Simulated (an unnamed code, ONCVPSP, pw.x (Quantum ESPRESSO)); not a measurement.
## What a changed setting does to a pw.x run (fcc P)

Potential: optimised norm-conserving Vanderbilt (ONCV), ONCVPSP 4.0.1.1 (patched build), PBE; core [Ne], reference 3s2 3p3; waves: 3s: rc 1.55 bohr, ncon 3, nbas 6, qcut 4.3 1/bohr, 2 projectors, debl 3.9 Ha; 3p: rc 1.55 bohr, ncon 4, nbas 8, qcut 5.7 1/bohr, local; d scattering state at 0.26 Ha: rc 2.20 bohr, ncon 5, nbas 9, qcut 4.6 1/bohr, 2 projectors, debl 3.7 Ha; local part: the p channel; core correction: Teter function, fcfact 5.5, rcfact 1.6.

The reference run (k-mesh 14³, cutoffs 80/320 Ry, Fermi–Dirac 0.01 Ry, mixing_beta 0.4, conv_thr 1e-9, no spin) gives -1.44 GPa at 14.767 Å³/atom, where all-electron LAPW gives -1.13 GPa. This run, with its own iteration cap, changes tot_charge to 3, a wrong or extreme entry chosen on purpose.

```
&control
  calculation='scf', prefix='x', pseudo_dir='./', outdir='./tmp', tstress=.true., disk_io='none'
/
&system
  ibrav=0, nat=1, ntyp=1, ecutwfc=80, ecutrho=320, nbnd=9,
  occupations='smearing', smearing='fd', degauss=0.01, tot_charge=3
/
&electrons
  conv_thr=1e-09, mixing_beta=0.4, electron_maxstep=70
/
ATOMIC_SPECIES
P 1.0 P.UPF
CELL_PARAMETERS angstrom
  0.00000000 1.94724573 1.94724573
  1.94724573 0.00000000 1.94724573
  1.94724573 1.94724573 0.00000000
ATOMIC_POSITIONS crystal
P 0.0000 0.0000 0.0000
K_POINTS automatic
14 14 14 0 0 0
```

```bash
pw.x < P.scf.in > P.scf.out
```

Task: How does the run end?

Result: It converges in 9 iterations; the free energy moves by -25.79 eV/atom and the pressure by -432.47 GPa. The cell is charged against a uniform background, so energy and pressure depend on the zero of the potential and are not those of the crystal.

```
Message from routine setup:
     using ibrav=0 with symmetry is DISCOURAGED, use correct ibrav instead
     lattice parameter (alat)  =       5.2040  a.u.
     unit-cell volume          =      99.6527 (a.u.)^3
     number of electrons       =         2.00
     number of Kohn-Sham states=            9
     kinetic-energy cutoff     =      80.0000  Ry
     charge density cutoff     =     320.0000  Ry
     scf convergence threshold =      1.0E-09
     Exchange-correlation= PBE
     number of k points=   104  Fermi-Dirac smearing, width (Ry)=  0.0100
     iteration #  1     ecut=    80.00 Ry     beta= 0.40
     total energy              =     -17.14727163 Ry
     estimated scf accuracy    <       0.01048148 Ry
     iteration #  2     ecut=    80.00 Ry     beta= 0.40
     total energy              =     -17.14685529 Ry
     estimated scf accuracy    <       0.00352879 Ry
     iteration #  3     ecut=    80.00 Ry     beta= 0.40
     total energy              =     -17.14696321 Ry
     estimated scf accuracy    <       0.00000271 Ry
     [... 3 iterations left out ...]
     iteration #  7     ecut=    80.00 Ry     beta= 0.40
     total energy              =     -17.14697244 Ry
     estimated scf accuracy    <          4.4E-09 Ry
     iteration #  8     ecut=    80.00 Ry     beta= 0.40
     total energy              =     -17.14697244 Ry
     estimated scf accuracy    <          4.0E-09 Ry
     iteration #  9     ecut=    80.00 Ry     beta= 0.40
     the Fermi energy is     5.4190 ev
!    total energy              =     -17.14697244 Ry
     estimated scf accuracy    <          6.2E-12 Ry
     smearing contrib. (-TS)   =      -0.00006860 Ry
     The total energy is F=E-TS. E is the sum of the following terms:
     one-electron contribution =       1.70554858 Ry
     hartree contribution      =       0.08909094 Ry
     xc contribution           =      -3.36695199 Ry
     ewald contribution        =     -15.57459138 Ry
     convergence has been achieved in   9 iterations
          total   stress  (Ry/bohr**3)                   (kbar)     P=    -4339.04
     Message from routine punch:
     Nothing written, as per user request (disk_io='none')
```

The run took about 28 s on one core of a shared host (Neoverse-N1, 64 threads, 124 GiB, load 58).

The version of Quantum ESPRESSO was 7.5.
